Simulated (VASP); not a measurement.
# Ag: equation of state

Ag, Fm-3m (no. 225), 1 atom in the cell. R2SCAN; PAW potentials Ag (PBE set).

What the run is for: equation of state; Volumes (times the given one): 0.91, 0.94, 0.97, 1, 1.03, 1.06, 1.09.

## Input

INCAR:
```
ALGO = Normal ; EDIFF = 1E-7
ENCUT = 650 ; GGA_COMPAT = False
ISIF = 2 ; ISMEAR = 1
LASPH = True ; LCHARG = False
LMIXTAU = True ; LREAL = False
LWAVE = False ; METAGGA = R2SCAN
NELM = 120 ; NSW = 0
PREC = Accurate ; SIGMA = 0.05
```

KPOINTS:
```
Automatic mesh
0
Gamma
  22 22 22
  0 0 0
```

POSCAR.step1:
```
Ag
1.0
    0.0000000000      1.9795311943      1.9795311943
    1.9795311943      0.0000000000      1.9795311943
    1.9795311943      1.9795311943      0.0000000000
Ag
1
Direct
    0.0000000000      0.0000000000      0.0000000000
```

POSCAR.step2:
```
Ag
1.0
    0.0000000000      2.0010495236      2.0010495236
    2.0010495236      0.0000000000      2.0010495236
    2.0010495236      2.0010495236      0.0000000000
Ag
1
Direct
    0.0000000000      0.0000000000      0.0000000000
```

POSCAR.step3:
```
Ag
1.0
    0.0000000000      2.0221147508      2.0221147508
    2.0221147508      0.0000000000      2.0221147508
    2.0221147508      2.0221147508      0.0000000000
Ag
1
Direct
    0.0000000000      0.0000000000      0.0000000000
```

POSCAR.step4:
```
Ag
1.0
    0.0000000000      2.0427500000      2.0427500000
    2.0427500000      0.0000000000      2.0427500000
    2.0427500000      2.0427500000      0.0000000000
Ag
1
Direct
    0.0000000000      0.0000000000      0.0000000000
```

POSCAR.step5:
```
Ag
1.0
    0.0000000000      2.0629765630      2.0629765630
    2.0629765630      0.0000000000      2.0629765630
    2.0629765630      2.0629765630      0.0000000000
Ag
1
Direct
    0.0000000000      0.0000000000      0.0000000000
```

POSCAR.step6:
```
Ag
1.0
    0.0000000000      2.0828140930      2.0828140930
    2.0828140930      0.0000000000      2.0828140930
    2.0828140930      2.0828140930      0.0000000000
Ag
1
Direct
    0.0000000000      0.0000000000      0.0000000000
```

POSCAR.step7:
```
Ag
1.0
    0.0000000000      2.1022807736      2.1022807736
    2.1022807736      0.0000000000      2.1022807736
    2.1022807736      2.1022807736      0.0000000000
Ag
1
Direct
    0.0000000000      0.0000000000      0.0000000000
```

Commands (each step's output is kept before the next begins):
```
cat potpaw_PBE.64/Ag/POTCAR > POTCAR
cp POSCAR.step1 POSCAR
mpirun -np 1 vasp_std > vasp.out
cp POSCAR.step2 POSCAR
mpirun -np 1 vasp_std > vasp.out
cp POSCAR.step3 POSCAR
mpirun -np 1 vasp_std > vasp.out
cp POSCAR.step4 POSCAR
mpirun -np 1 vasp_std > vasp.out
cp POSCAR.step5 POSCAR
mpirun -np 1 vasp_std > vasp.out
cp POSCAR.step6 POSCAR
mpirun -np 1 vasp_std > vasp.out
cp POSCAR.step7 POSCAR
mpirun -np 1 vasp_std > vasp.out
```

## Result

- Equilibrium volume (A^3/atom): 17.325
- Bulk modulus (GPa): 104.2
- Pressure derivative of the modulus: 5.5
- Volume at zero printed pressure (A^3/atom): 17.318

Energy over volume:

| Volume (A^3/atom) | Energy (eV/atom) | Pressure (GPa) |
|---|---|---|
| 15.5138 | -21.28128 | 15.62 |
| 16.0252 | -21.32198 | 10.06 |
| 16.5366 | -21.34666 | 5.49 |
| 17.0481 | -21.35806 | 1.73 |
| 17.5595 | -21.35856 | -1.38 |
| 18.0710 | -21.35004 | -3.95 |
| 18.5824 | -21.33409 | -6.05 |

VASP 6.6.1 took 1212 s on 1 core (Intel Xeon Platinum 8488C (Sapphire Rapids)), a shared host.
